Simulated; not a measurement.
The calculation used DFT PBE, scalar-relativistic, plane waves, PAW. The screen uses 420 eV, coarse Γ-centred meshes (up to 0.6 Å⁻¹ on the start cell), Gaussian smearing of 0.15 eV, tolerances of 0.08 eV/Å and 0.8 GPa and 16 steps at most, with the symmetry of each start kept. No spin polarisation. Energies are free energies per atom, good to about 0.1 eV/atom between metallic cells, end volumes are rough, and groups of ends are read at 0.1 Å.

Two unrelaxed guesses for KPd2Se2I:

A.

```
K Pd Se I
1.0
     4.79546    0.00000    0.00000
    -2.39773    4.15299    0.00000
     0.00000    0.00000    8.10081
K Pd Se I
1 2 2 1
Cartesian
  0.0000 0.0000 4.0504
  0.0000 2.7687 5.4564
  2.3977 1.3843 2.6444
  0.0000 0.0000 6.4050
  0.0000 0.0000 1.6958
  0.0000 0.0000 0.0000
```

B.

```
K Pd Se I
1.0
     3.42493   -5.92991    0.00000
     3.42493    5.92991    0.00000
     0.00000    0.00000    3.88574
K Pd Se I
1 2 2 1
Cartesian
  3.4249 0.0000 0.0000
  1.7125 2.9650 1.9429
  1.7125 -2.9650 1.9429
  3.4249 3.9498 0.0000
  3.4249 -3.9498 0.0000
  0.0000 0.0000 1.9429
```

Question: Which is lower as given, and which after relaxing?

Answer: As given, B is lower by 5.89 eV/atom. Relaxed, B is lower by 0.33 eV/atom, so the order holds. A goes from P-3m1 at 26.9 Å³/atom to P-3m1 at 30.7 Å³/atom and gains 6.06 eV/atom. B goes from Cmmm at 26.3 Å³/atom to Cmmm at 30.3 Å³/atom and gains 0.50 eV/atom. The closest pair in A goes from Se–I at 1.70 Å to Pd–Se at 2.48 Å. The closest pair in B goes from Pd–Se at 2.77 Å to Pd–Se at 2.56 Å. At the end: counting I or Se atoms around K and Pd (for each partner element, those within 1.25 times its shortest distance or 1.15 times the sum of covalent radii, where it is the nearest in units of that sum or under 1.3), A has K 2, Pd 3 and B has K 4, Pd 4.

No dispersion correction is applied, so the spacing and binding between layers, chains or molecules are poorly described (Cmmm), and this can change margins and order among such cells. These runs have no spin–orbit coupling, which can matter for I.

Of two of the runs behind this (PBE cell relaxation; inputs of 6 atoms), the shorter needed 45 s of wall time and the longer 53 s, on one thread of Intel Xeon 6975P-C (Granite Rapids). Launch command: `dft run input.yaml --threads 1 --pin off --max-ram 2560MiB --backend cpu --events-out ev --progress --plain --runs-dir out`. The hosts were shared, so the times are rough. The program was a development build.
